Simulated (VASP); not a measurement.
# YN in VASP: one cell, several levels of theory, part 2 of 2

VASP 6.6.1, plane waves, PAW. Earlier steps stand in the parts before.

## 3. r2SCAN at this geometry

File INCAR:

```
ENCUT = 520.000000
SIGMA = 0.010000
EDIFF = 1.00e-07
ALGO = Normal
METAGGA = R2SCAN
PREC = Accurate
IBRION = -1
ISIF = 2
ISMEAR = 0
NBANDS = 15
NELM = 120
NSW = 0
LASPH = .TRUE.
LCHARG = .TRUE.
LELF = .TRUE.
LWAVE = .FALSE.
LREAL = .FALSE.
```

File KPOINTS:

```
KPOINTS created by Atomic Simulation Environment
0
Gamma
10 10 10
0 0 0
```

File KPOINTS_OPT:

```
special points
7
Reciprocal
0.0000000000 0.0000000000 0.0000000000 1
0.5000000000 0.0000000000 0.5000000000 1
0.6250000000 0.2500000000 0.6250000000 1
0.3750000000 0.3750000000 0.7500000000 1
0.5000000000 0.5000000000 0.5000000000 1
0.5000000000 0.2500000000 0.7500000000 1
0.0000000000 0.5000000000 0.5000000000 1
```

File POSCAR:

```
Y  N
 1.0000000000000000
     0.0000000000000000    2.4970091072999998    2.4970091072999998
     2.4970091072999998    0.0000000000000000    2.4970091072999998
     2.4970091072999998    2.4970091072999998    0.0000000000000000
 Y   N
   1   1
Cartesian
  0.0000000000000000  0.0000000000000000  0.0000000000000000
  2.4970091072999998  2.4970091072999998  2.4970091072999998
```

Launch:

```bash
> mpirun -np 1 vasp_std
```

Standard output, without the iteration lines:

```text
POSCAR found type information on POSCAR Y N
 POSCAR found :  2 types and       2 ions
 -----------------------------------------------------------------------------
|                                                                             |
|                                                                             |
|     You enforced a specific xc type in the INCAR file but a different       |
|     I HOPE YOU KNOW WHAT YOU ARE DOING!                                     |
|                                                                             |
 -----------------------------------------------------------------------------

 LDA part: xc-table for (None), standard interpolation
 POSCAR, INCAR and KPOINTS ok, starting setup
 FFT: planning ... GRIDC
 FFT: planning ... GRID_SOFT
 FFT: planning ... GRID
 WAVECAR not read
 entering main loop
 Start KPOINTS_OPT (optional k-point list driver)
k-point batch [1-7\7]
```

OSZICAR:

```text
N       E                     dE             d eps       ncg     rms          rms(c)
DAV:   1     0.350808917161E+02    0.35081E+02   -0.85832E+03  1410   0.109E+03
DAV:   2    -0.383519876636E+02   -0.73433E+02   -0.67092E+02  1959   0.230E+02
DAV:   3    -0.415555337906E+02   -0.32035E+01   -0.31809E+01  1747   0.415E+01
DAV:   4    -0.416029730462E+02   -0.47439E-01   -0.47426E-01  1635   0.519E+00
DAV:   5    -0.416035725760E+02   -0.59953E-03   -0.59952E-03  1733   0.489E-01    0.283E+01
DAV:   6    -0.331940459560E+02    0.84095E+01   -0.63078E+00  1669   0.219E+01    0.289E+01
DAV:   7    -0.333724847118E+02   -0.17844E+00   -0.39802E-01  1690   0.561E+00    0.195E+01
DAV:   8    -0.333942410369E+02   -0.21756E-01   -0.16029E-01  1858   0.365E+00    0.274E+00
DAV:   9    -0.333907875076E+02    0.34535E-02   -0.18737E-02  1704   0.111E+00    0.877E-01
DAV:  10    -0.333909464620E+02   -0.15895E-03   -0.12017E-03  1650   0.389E-01    0.189E-01
DAV:  11    -0.333909742730E+02   -0.27811E-04   -0.16775E-04  1712   0.132E-01    0.810E-02
DAV:  12    -0.333909790002E+02   -0.47272E-05   -0.43197E-05  1676   0.712E-02    0.242E-02
DAV:  13    -0.333909796502E+02   -0.64994E-06   -0.55737E-06  1683   0.212E-02    0.708E-03
DAV:  14    -0.333909795984E+02    0.51787E-07   -0.25915E-07  1823   0.360E-03
   1 F= -.33390980E+02 E0= -.33390980E+02  d E =-.560742E-70
       N       E                     dE             ncg
DAV:   1     0.347025916417E+03   -0.46853E+04      210
DAV:   2    -0.116725442145E+03   -0.46375E+03      287
DAV:   3    -0.135379751655E+03   -0.18654E+02      259
DAV:   4    -0.135778453120E+03   -0.39870E+00      260
DAV:   5    -0.135782111702E+03   -0.36586E-02      231
DAV:   6    -0.135782151322E+03   -0.39621E-04      280
DAV:   7    -0.135782151898E+03   -0.57573E-06      245
DAV:   8    -0.135782151906E+03   -0.82173E-08      203
```

Parts of OUTCAR:

```text
k-points           NKPTS =     47   k-points in BZ     NKDIM =     47   number of bands    NBANDS=     15

   NELECT =      16.0000    total number of electrons

   dimension x,y,z NGX =    28 NGY =   28 NGZ =   28
   dimension x,y,z NGXF=    56 NGYF=   56 NGZF=   56

  energy-cutoff  :      520.00
  volume of cell :       31.14
      direct lattice vectors                 reciprocal lattice vectors
     0.000000000  2.497009107  2.497009107    -0.200239558  0.200239558  0.200239558
     2.497009107  0.000000000  2.497009107     0.200239558 -0.200239558  0.200239558
     2.497009107  2.497009107  0.000000000     0.200239558  0.200239558 -0.200239558

 k-points in reciprocal lattice and weights: KPOINTS created by Atomic Simulation Env
   0.00000000  0.00000000  0.00000000       0.001
   0.10000000  0.00000000  0.00000000       0.008
   0.20000000  0.00000000  0.00000000       0.008
   0.30000000  0.00000000  0.00000000       0.008
   0.40000000  0.00000000  0.00000000       0.008
   0.50000000  0.00000000  0.00000000       0.004
   0.10000000  0.10000000  0.00000000       0.006
   0.20000000  0.10000000  0.00000000       0.024
[... 39 more k-points ...]

 E-fermi :   3.7704

 k-point     1 :       0.0000    0.0000    0.0000
  band No.  band energies     occupation
      1     -38.8132      2.00000
      2     -17.8422      2.00000
      3     -17.8422      2.00000
      4     -17.8422      2.00000
      5      -9.8512      2.00000
      6       3.6476      2.00000
      7       3.6476      2.00000
      8       3.6476      2.00000
      9       7.1203      0.00000
     10       7.1203      0.00000
     11       7.1203      0.00000
     12       7.9263      0.00000
     13       8.9860      0.00000
     14       8.9861      0.00000
     15      15.0550      0.00000

 k-point     2 :       0.1000    0.0000    0.0000
  band No.  band energies     occupation
      1     -38.8045      2.00000
      2     -17.9403      2.00000
      3     -17.8486      2.00000
      4     -17.8486      2.00000
      5      -9.7056      2.00000
      6       3.0578      2.00000
      7       3.3369      2.00000
      8       3.3369      2.00000
      9       7.1920      0.00000
     10       7.3520      0.00000
     11       7.3520      0.00000
     12       8.4993      0.00000
     13       9.4581      0.00000
     14       9.4581      0.00000
     15      15.6523      0.00000

 k-point     3 :       0.2000    0.0000    0.0000
  band No.  band energies     occupation
      1     -38.7817      2.00000
      2     -18.1845      2.00000
      3     -17.8653      2.00000
      4     -17.8653      2.00000
      5      -9.3303      2.00000
      6       1.9074      2.00000
      7       2.6934      2.00000
      8       2.6934      2.00000
      9       7.4074      0.00000
     10       7.9705      0.00000
     11       7.9705      0.00000
     12       9.7145      0.00000
     13      10.6021      0.00000
     14      10.6021      0.00000
     15      17.0278      0.00000

 k-point     4 :       0.3000    0.0000    0.0000
  band No.  band energies     occupation
      1     -38.7533      2.00000
      2     -18.4653      2.00000
      3     -17.8858      2.00000
      4     -17.8858      2.00000
      5      -8.8718      2.00000
      6       0.8119      2.00000
      7       2.0813      2.00000
      8       2.0813      2.00000
      9       7.9383      0.00000
     10       8.8500      0.00000
     11       8.8500      0.00000
     12      10.8024      0.00000
     13      11.9713      0.00000
     14      11.9713      0.00000
     15      17.6827      0.00000

 k-point     5 :       0.4000    0.0000    0.0000
  band No.  band energies     occupation
      1     -38.7302      2.00000
      2     -18.6785      2.00000
      3     -17.9022      2.00000
      4     -17.9022      2.00000
      5      -8.4979      2.00000
      6       0.0458      2.00000
      7       1.6707      2.00000
      8       1.6707      2.00000
      9       8.8140      0.00000
     10       9.7436      0.00000
     11       9.7436      0.00000
     12      11.0321      0.00000
     13      13.1934      0.00000
     14      13.1934      0.00000
     15      17.4070      0.00000

 k-point     6 :       0.5000    0.0000    0.0000
  band No.  band energies     occupation
      1     -38.7214      2.00000
      2     -18.7571      2.00000
      3     -17.9084      2.00000
      4     -17.9084      2.00000
      5      -8.3526      2.00000
      6      -0.2306      2.00000
      7       1.5279      2.00000
      8       1.5279      2.00000
      9       9.5663      0.00000
     10      10.1596      0.00000
     11      10.1596      0.00000
     12      10.5699      0.00000
     13      13.7739      0.00000
     14      13.7739      0.00000
     15      17.4368      0.00000

 k-point     7 :       0.1000    0.1000    0.0000
  band No.  band energies     occupation
      1     -38.8017      2.00000
      2     -17.9373      2.00000
      3     -17.8674      2.00000
      4     -17.8674      2.00000
      5      -9.6691      2.00000
      6       2.6416      2.00000
      7       3.4681      2.00000
      8       3.4681      2.00000
      9       6.7131      0.00000
     10       7.6908      0.00000
     11       7.6908      0.00000
     12       8.3466      0.00000
     13       9.1124      0.00000
     14      10.1989      0.00000
     15      15.8438      0.00000

 k-point     8 :       0.2000    0.1000    0.0000
  band No.  band energies     occupation
      1     -38.7836      2.00000
      2     -18.1153      2.00000
      3     -17.8941      2.00000
      4     -17.8787      2.00000
      5      -9.4043      2.00000
      6       1.8385      2.00000
      7       2.9730      2.00000
      8       3.0998      2.00000
      9       6.6274      0.00000
     10       8.2229      0.00000
     11       8.3358      0.00000
     12       9.0708      0.00000
     13       9.6943      0.00000
     14      11.4240      0.00000
     15      16.9800      0.00000

[... the tables of k-points 9 to 47 left out ...]

  Total       -1.7347429     -1.7347429     -1.7347429     -0.0000000      0.0000000     -0.0000000
  in kB      -89.2596826    -89.2596826    -89.2596826     -0.0000000      0.0000000     -0.0000000
  external PRESSURE =     -89.2596826 kB  Pullay stress =       0.0000000 kB

 POSITION                                       TOTAL-FORCE (eV/Angst)
 -----------------------------------------------------------------------------------
      0.00000      0.00000      0.00000        -0.000000      0.000000      0.000000
      2.49701      2.49701      2.49701         0.000000     -0.000000     -0.000000
 -----------------------------------------------------------------------------------
    total drift:                                0.000000      0.000000      0.000000

  FREE ENERGIE OF THE ION-ELECTRON SYSTEM (eV)
  ---------------------------------------------------
  free  energy   TOTEN  =       -33.3909795984 eV

  energy  without entropy=      -33.3909795984  energy(sigma->0) =      -33.39097960
```

It took 88 s on 1 MPI rank of Intel Xeon Platinum 8488C, shared host; peak memory 0.2 GiB.

The levels at the points of KPOINTS_OPT are read from vasprun.xml.

Band energies at the special points (eV, zero at the top of v, the last band that the electrons fill by count):

```
point    v−1      v     c   c+1
    Γ   0.00   0.00  3.47  3.47
    X  -0.45  -0.45  0.69  6.93
    U  -1.67  -1.29  2.81  6.46
    K  -1.67  -1.29  2.81  6.46
    L  -2.12  -2.12  5.92  6.51
    W  -1.57  -1.57  4.30  4.30
```

r2SCAN gives an indirect gap of 0.69 eV, from Γ to (0.50, 0.50, 0.00); the least direct gap is 1.14 eV. The pressure is -8.93 GPa; the forces vanish within 0.01 eV/Å.

The maps below are laid out on this run's own conventional cell (a, b, c = 4.994, 4.994, 4.994 Å).

Density in a lattice plane of the grid's cell (edges 4.99 and 4.99 Å, at 0.000 of the third edge), which holds Y and N.

Values in e/Å³, 12 rows by 12 columns:
```
3.64 2.56 0.80 0.25 0.53 1.67 2.73 1.67 0.53 0.25 0.80 2.56
1.24 0.80 0.25 0.13 0.25 0.53 0.75 0.53 0.25 0.13 0.25 0.80
0.34 0.25 0.13 0.09 0.13 0.25 0.34 0.25 0.13 0.09 0.13 0.25
0.75 0.53 0.25 0.13 0.25 0.80 1.24 0.80 0.25 0.13 0.25 0.53
2.73 1.67 0.53 0.25 0.80 2.56 3.64 2.56 0.80 0.25 0.53 1.67
3.54 2.73 0.75 0.34 1.24 3.64 4.90 3.64 1.24 0.34 0.75 2.73
2.73 1.67 0.53 0.25 0.80 2.56 3.64 2.56 0.80 0.25 0.53 1.67
0.75 0.53 0.25 0.13 0.25 0.80 1.24 0.80 0.25 0.13 0.25 0.53
0.34 0.25 0.13 0.09 0.13 0.25 0.34 0.25 0.13 0.09 0.13 0.25
1.24 0.80 0.25 0.13 0.25 0.53 0.75 0.53 0.25 0.13 0.25 0.80
3.64 2.56 0.80 0.25 0.53 1.67 2.73 1.67 0.53 0.25 0.80 2.56
4.90 3.64 1.24 0.34 0.75 2.73 3.54 2.73 0.75 0.34 1.24 3.64
```
Columns run along the first of these edges and rows up along the second, over one cell in 12 and 12 even steps from the bottom left corner. Atoms in the plane (fractional): Y at (0.00, 0.00), Y at (0.50, 0.50), N at (0.00, 0.50), N at (0.50, 0.00).

ELF in the same plane.

Ten even steps from ' ' (0.06) to '@' (0.82):
```
####%%%%**::..++%%@@@@**==**@@@@%%++..::**%%%%##
%%%%%%##==....==%%@@@@@@@@@@@@@@%%==....==##%%%%
%%##**==::  ..==##%%@@@@@@@@@@%%##==..  ::==**##
==--::..      ::==++**********++==::      ..::--
........          ..............          ......
******++==::      ..::--==--::..      ::==++****
@@@@@@%%##==..  ::==**##%%##**==::  ..==##%%@@@@
@@@@@@@@%%==....==##%%%%%%%%%%##==....==%%@@@@@@
==**@@@@%%++..::**%%%%######%%%%**::..++%%@@@@**
  --%%@@@@++..--**%%%%######%%%%**--..++@@@@%%--
==**@@@@%%++..::**%%%%######%%%%**::..++%%@@@@**
@@@@@@@@%%==....==##%%%%%%%%%%##==....==%%@@@@@@
@@@@@@%%##==..  ::==**##%%##**==::  ..==##%%@@@@
******++==::      ..::--==--::..      ::==++****
........          ..............          ......
==--::..      ::==++**********++==::      ..::--
%%##**==::  ..==##%%@@@@@@@@@@%%##==..  ::==**##
%%%%%%##==....==%%@@@@@@@@@@@@@@%%==....==##%%%%
####%%%%**::..++%%@@@@**==**@@@@%%++..::**%%%%##
####%%%%**--..++@@@@%%--  --%%@@@@++..--**%%%%##
```
Columns run along the first of these edges and rows up along the second, over one cell in 24 and 20 even steps from the bottom left corner. Atoms in the plane (fractional): Y at (0.00, 0.00), Y at (0.50, 0.50), N at (0.00, 0.50), N at (0.50, 0.00).

Both are smooth fields of the valence electrons: close to the nuclei they are not physical.

Maxima of ELF outside the ion cores: 0.83 in the shell around N, 0.7 Å from N.

## 4. Summary

The summary covers parts 1 to 2.

```
 level  gap (eV)  pressure (GPa)
   PBE      0.29           -7.72
r2SCAN      0.69           -8.93
```

The gap runs from 0.29 eV (PBE) to 0.69 eV (r2SCAN). At this one volume the pressure spans -8.9 GPa (r2SCAN) to -7.7 GPa (PBE): PBE wants the largest cell and r2SCAN the smallest.
